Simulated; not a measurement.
**VF2: input and output**

input.yaml

```yaml
crystal:
  lattice:
    - [4.85986396, 0.0, 0.0]
    - [0.0, 4.85986396, 0.0]
    - [0.0, 0.0, 3.19463973]
  atoms:
    - { symbol: V, position: [0.0, 0.0, 0.0], spin: 0.0 }
    - { symbol: V, position: [0.5, 0.5, 0.5], spin: -3.0 }
    - { symbol: F, position: [0.304, 0.304, 0.0] }
    - { symbol: F, position: [0.696, 0.696, 0.0] }
    - { symbol: F, position: [0.804, 0.196, 0.5] }
    - { symbol: F, position: [0.196, 0.804, 0.5] }
  symmetry: { detect: false, time_reversal: true }
kpoints:
  mp_grid: { grid: [5, 5, 7], shift: [0, 0, 0] }
  band_path:
    path:
      - [0.0, 0.0, 0.0]
      - [0.0, 0.5, 0.0]
      - [0.5, 0.5, 0.0]
      - [0.0, 0.0, 0.0]
      - [0.0, 0.0, 0.5]
      - [0.0, 0.5, 0.5]
      - [0.5, 0.5, 0.5]
      - [0.0, 0.0, 0.5]
      - [0.0, 0.5, 0.0]
      - [0.0, 0.5, 0.5]
      - [0.5, 0.5, 0.0]
    npoints: 7
magnetization:
  spin_polarized: true
scf:
  occupations: { method: fermi_dirac, width: 0.0463 }
  lower_state_search: "off"
  max_iter: 200
hamiltonian:
  pseudopotentials: { kind: paw }
  xc: pbesol
  hubbard:
    projectors: all-electron-ortho-atomic
    sites: [{ species: V, l: d, u_eff: 4.33 }]
basis:
  ecutwfc: 420
  fft_grid_basis: typed
output:
  forces: true
  stress: true
  eigenvalues: true
  bader: true
  populations: true
  elf: true
  write_potential: true
  volumetric_format: npy
  dos:
    e_range: [-12, 8]
    de: 0.05
    projected: { site_lists: { F: [F], V: [V] } }
checkpoint:
  read: saved_state
```

Launched with:

```sh
dft run input.yaml --threads 2 --pin off --max-ram 5120MiB --backend cpu --events-out ev --progress --plain --runs-dir out
```

The run starts from an earlier solution of this cell. Magnetic state (reached from a saved solution, and it need not be the lowest): V1 down, V2 down.

Excerpt of what it printed:

```
SCF iter   1: F=—  Δρ=1.28e-2  dr2=1.10e-2  dr2_m=2.73e-2  M=-6.000 μB ∫|m|=6.078 μB
SCF iter   2: F=—  Δρ=5.53e-3  dr2=5.29e-3  dr2_m=3.58e-4  M=-6.000 μB ∫|m|=6.073 μB
SCF iter   3: F=—  Δρ=1.25e-3  dr2=3.96e-4  dr2_m=3.60e-5  M=-6.000 μB ∫|m|=6.074 μB
SCF iter   4: F=—  Δρ=3.69e-4  dr2=7.16e-5  dr2_m=1.92e-5  M=-6.000 μB ∫|m|=6.074 μB
SCF iter   5: F=—  Δρ=1.44e-4  dr2=9.37e-6  dr2_m=9.54e-6  M=-6.000 μB ∫|m|=6.074 μB
SCF iter   6: F=—  Δρ=4.94e-5  dr2=2.92e-6  dr2_m=5.22e-7  M=-6.000 μB ∫|m|=6.075 μB
SCF iter   7: F=—  Δρ=4.07e-5  dr2=8.70e-7  dr2_m=3.41e-7  M=-6.000 μB ∫|m|=6.075 μB
SCF iter   8: F=—  Δρ=1.20e-5  dr2=6.55e-8  dr2_m=2.61e-8  M=-6.000 μB ∫|m|=6.075 μB
SCF iter   9: F=—  Δρ=5.92e-6  dr2=3.68e-8  dr2_m=1.38e-8  M=-6.000 μB ∫|m|=6.075 μB
SCF iter  10: F=-8973.1790 eV  Δρ=4.12e-6  dr2=1.73e-8  dr2_m=8.25e-9  M=-6.000 μB ∫|m|=6.075 μB
Magnetization: -6.0000 μB (24.0000 up, 30.0000 down)
Absolute magnetization: 6.0773 μB (∫|ρ↑−ρ↓|, with the PAW one-centre terms)
Spin contamination: 0.0085 ħ² per cell (⟨S²⟩ above its minimum at these occupations)
Per-site moments (μB) at R_I (Å): [(-2.2718, 0.8619), (-2.2718, 0.8619), (-0.0154, 0.8619), (-0.0154, 0.8619), (-0.0154, 0.8619), (-0.0154, 0.8619)]
Free energy (F): -8973.1790 eV
Harris-Foulkes:  -8973.1790 eV  (|F-HF|=5.17e-8)
Internal energy: -8973.1790 eV  (E = F + TS)
E sigma→0 (E₀):  -8973.1790 eV
Fermi energy:    8.6375 eV
--- Forces (eV/Å), atoms counted from 1 ---
  atom   1  V      0.0000     0.0000     0.0000
  atom   2  V      0.0000     0.0000     0.0000
  atom   3  F     -0.0067    -0.0067     0.0000
  atom   4  F      0.0067     0.0067     0.0000
  atom   5  F     -0.0067     0.0067     0.0000
  atom   6  F      0.0067    -0.0067     0.0000
--- Stress (GPa, compression-positive) ---
        0.4732       0.0000       0.0000
        0.0000       0.4732       0.0000
        0.0000       0.0000       3.5229
  P = ⅓ Tr σ = 1.4898 GPa (14.898 kbar)
--- Löwdin populations: 6 sites ---
  site symbol       q [e]    m [muB]
     0      V     11.7721    -2.9703
     1      V     11.7721    -2.9703
     2      F      7.5751    -0.0074
     3      F      7.5751    -0.0074
     4      F      7.5751    -0.0074
     5      F      7.5751    -0.0074
  spilling = 0.0029 (of n_electrons = 54.0000)
--- Bader charges: 6 sites ---
  site symbol  charge [e]  shift [e]    m [muB]
     0      V      1.6215     0.0023    -2.7698
     1      V      1.6215     0.0023    -2.7698
     2      F     -0.8107     0.0011    -0.1151
     3      F     -0.8107     0.0011    -0.1151
     4      F     -0.8107     0.0011    -0.1151
     5      F     -0.8107     0.0011    -0.1151
```

Total energies depend on the potentials used, so only differences within one code and one set of settings carry meaning.

Origin: a known structure type with other elements, at an estimated volume, so it need not be a known compound.

Run time, from a saved density: 38 s on 2 threads of Intel(R) Xeon(R) 6975P-C (Granite Rapids), with other jobs on the host, peak memory 0.76 GiB.
